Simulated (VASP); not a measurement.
# Na: self-consistent run

Na, P1 (no. 1), 24 atoms in the cell. PBEsol; PAW potentials Na_pv (PBE set).

What the run is for: forces in a large cell; Cell repeated: 1 × 1 × 3.

## Input

INCAR:
```
SYSTEM = Na
GGA      = PS             ! functional
ISMEAR   = 1              ! smearing method
SIGMA    = 0.1            ! smearing width, eV
LWAVE    = .False.        ! write WAVECAR
LCHARG   = .False.        ! write CHGCAR
ISIF     = 2              ! what is computed and relaxed
ISYM     = 0            
PREC     = Accurate       ! precision mode
LASPH    = .True.         ! aspherical terms in the spheres
LREAL    = .False.        ! projectors in reciprocal space
ALGO     = Normal         ! electronic algorithm
EDIFF    = 1E-6           ! SCF threshold, eV
NELM     = 120            ! most SCF steps
GGA_COMPAT= .False.      
ENCUT    = 420            ! plane-wave cutoff, eV
```

KPOINTS:
```
k-points
0
Gamma
  2 4 1
```

POSCAR:
```
Na
1.0
    8.0972300000      0.0000000000      0.0000000000
    0.0000000000      4.5287480000      0.0000000000
    0.0000000000      0.0000000000     26.0469420000
Na
24
Direct
    0.4791200000      0.7625350000      0.2243170000
    0.4779380000      0.7518540000      0.5565310000
    0.4772420000      0.7470500000      0.8885880000
    0.9822700000      0.7686430000      0.2789310000
    0.9781790000      0.7518670000      0.6107120000
    0.9774700000      0.7423990000      0.9436070000
    0.5224960000      0.2600410000      0.1098160000
    0.5239670000      0.2515420000      0.4441240000
    0.5222640000      0.2564190000      0.7777790000
    0.0207360000      0.2475260000      0.0556780000
    0.0211060000      0.2447470000      0.3896330000
    0.0228000000      0.2581580000      0.7220860000
    0.3429940000      0.7486850000      0.0270110000
    0.3453090000      0.7531720000      0.3609180000
    0.3359510000      0.7498860000      0.6927270000
    0.8452280000      0.7461630000      0.1395680000
    0.8444950000      0.7478870000      0.4706430000
    0.8461330000      0.7558720000      0.8071660000
    0.6501880000      0.2536320000      0.3062160000
    0.6569360000      0.2435540000      0.6402550000
    0.6494770000      0.2443310000      0.9719630000
    0.1531090000      0.2356100000      0.1924350000
    0.1491870000      0.2451530000      0.5257520000
    0.1581040000      0.2507840000      0.8601620000
```

Commands:
```
cat potpaw_PBE.64/Na_pv/POTCAR > POTCAR
mpirun -np 8 vasp_std > vasp.out
```

## Result

- Pressure (GPa): -0.27
- Gap on the mesh (eV): 0.000
- Fermi level (eV): 0.010

The largest force is 0.114 eV/A.

Limits: Only the k mesh 2 × 4 × 1 was run, so its error is untested.

VASP 6.6.1 took 80 s on 8 cores (Intel Xeon 6975P-C (Granite Rapids)), a shared host.
